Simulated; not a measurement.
Input and command of a calculation (plane waves; scalar-relativistic PAW potentials unless the input names others):

```yaml
crystal:
  lattice:
    - [3.9280231756, 0.0, 0.0]
    - [-1.9640115878, 3.4017678567, 0.0]
    - [0.0, 0.0, 10.5345938939]
  atoms:
    - { symbol: Zn, position: [0.3333333333, 0.6666666667, 0.25] }
    - { symbol: Zn, position: [0.6666666667, 0.3333333333, 0.75] }
    - { symbol: Se, position: [0.3333333333, 0.6666666667, 0.6240307588] }
    - { symbol: Se, position: [0.6666666667, 0.3333333333, 0.1240307588] }
    - { symbol: Se, position: [0.3333333333, 0.6666666667, 0.8759692412] }
    - { symbol: Se, position: [0.6666666667, 0.3333333333, 0.3759692412] }
basis:
  ecutwfc: 420
kpoints:
  mp_grid: { grid: [12, 12, 4] }
hamiltonian:
  xc: pbe
scf:
  occupations: { method: gaussian, width: 0.1 }
  algorithm: density_mixing
output:
  forces: true
  eigenvalues: true
  stress: true
```

```bash
dft run input.yaml --threads 1 --pin off --max-ram 2560MiB --backend cpu --events-out ev --progress --plain --runs-dir out
```

Abridged log:
```
Pseudopotentials: kind: paw
Pseudopotential: Zn, paw, valence charge 12, recommended cutoff 420 eV (normal)
Pseudopotential: Se, paw, valence charge 16, recommended cutoff 420 eV (normal)
Functional definition: PBE
Crystal: 6 atoms, lattice volume = 140.766 Å³
Basis set: ecut = 420 eV, 2783 PW (Γ), exchange–correlation on 54×54×144 points (8 copies of the dense FFT grid, shifted against one another)
Bands: 53, of which v1, the nominal top of the filled ones, is band 44 counted from 1 (43 counted from 0)
Symmetry: 24 space group operations
Space group: P63/mmc (ITA 194), of the structure as read, at distance tolerance 5.2e-5 Å
k-points: 57 of 576
Initial density: superposition of atomic densities (neutral atoms: chi_scale 0, normalization atom), corrected by the library's trained network
Initial wavefunctions: pseudopotential atomic-orbital guess
Functional: x = pbe(κ = 0.804, μ = 0.21951497), c = pbe(β = 0.06672455)
SCF iter   1: F=—  HF=-28514.743557 eV  |F-HF|=—  |Δ(HF+E_count)|=         —  Δρ=3.59e-3  dr2=5.04e-2  ethr=1.77e-3  ⟨swp⟩=6.8  Hψ=11668  notcnv=0  defer=30
SCF iter   2: F=—  HF=-28514.745887 eV  |F-HF|=—  |Δ(HF+E_count)|=   2.33e-3  Δρ=4.04e-3  dr2=4.56e-2  ethr=5.73e-5  ⟨swp⟩=2.1  Hψ=6274  notcnv=0  defer=206
SCF iter   3: F=—  HF=-28514.731758 eV  |F-HF|=—  |Δ(HF+E_count)|=   1.41e-2  Δρ=6.54e-4  dr2=3.59e-4  ethr=5.18e-5  ⟨swp⟩=2.0  Hψ=4323  notcnv=0  defer=206
SCF iter   4: F=—  HF=-28514.731759 eV  |F-HF|=—  |Δ(HF+E_count)|=   1.62e-6  Δρ=3.04e-4  dr2=9.05e-5  ethr=4.08e-7  ⟨swp⟩=2.0  Hψ=4258  notcnv=0  defer=206
SCF iter   5: F=—  HF=-28514.731688 eV  |F-HF|=—  |Δ(HF+E_count)|=   7.14e-5  Δρ=7.10e-5  dr2=6.19e-6  ethr=1.03e-7  ⟨swp⟩=2.0  Hψ=3963  notcnv=0  defer=205
SCF iter   6: F=—  HF=-28514.731695 eV  |F-HF|=—  |Δ(HF+E_count)|=   6.83e-6  Δρ=1.63e-5  dr2=5.29e-7  ethr=7.04e-9  ⟨swp⟩=2.0  Hψ=5307  notcnv=0  defer=205
SCF iter   7: F=-28514.731695 eV  HF=-28514.731695 eV  |F-HF|=1.94e-8  |Δ(HF+E_count)|=   1.27e-7  Δρ=5.04e-6  dr2=3.22e-8  ethr=1.14e-10  ⟨swp⟩=9.9  Hψ=14727  notcnv=0
SCF 1 converged in 7 iterations: F = -28514.731695 eV  dr2 = 3.22e-8
SCF converged after 7 iterations
Free energy (F): -28514.731695 eV
Harris-Foulkes:  -28514.731695 eV  (|F-HF|=1.94e-8)
Internal energy: -28514.713845 eV  (E = F + TS)
E sigma→0 (E₀):  -28514.722770 eV
Entropy (-TS):   -0.017849 eV (-2.975 meV/atom)
Fermi energy:    7.683783 eV
--- Forces (eV/Å), atoms counted from 1 ---
  atom   1  Zn     0.00000000     0.00000000     0.00000000
  atom   2  Zn     0.00000000     0.00000000     0.00000000
  atom   3  Se     0.00000000     0.00000000     0.00056803
  atom   4  Se     0.00000000     0.00000000     0.00056803
  atom   5  Se     0.00000000     0.00000000    -0.00056803
  atom   6  Se     0.00000000     0.00000000    -0.00056803
--- Stress (GPa, compression-positive) ---
       -0.004369       0.000000       0.000000
        0.000000      -0.004369       0.000000
        0.000000       0.000000      -0.001852
  P = ⅓ Tr σ = -0.0035 GPa (-0.035 kbar)
```

Apart from outputs, empty bands and the relaxation, which only the reference makes, the input differs from a reference run on usual settings in scf.algorithm: not typed → "density_mixing". The reference, at the same geometry, ended its own course with pressure 0.00 GPa, largest force 0.001 eV/Å, no gap on the mesh. This run converged in 7 SCF iterations with an energy at zero smearing within 0.01 meV/atom of the reference's, pressure 0.00 GPa, largest force 0.001 eV/Å, no gap on the mesh.

Time: 22 s on 1 thread of Arm Neoverse V1, on a shared host, peak memory 0.56 GiB.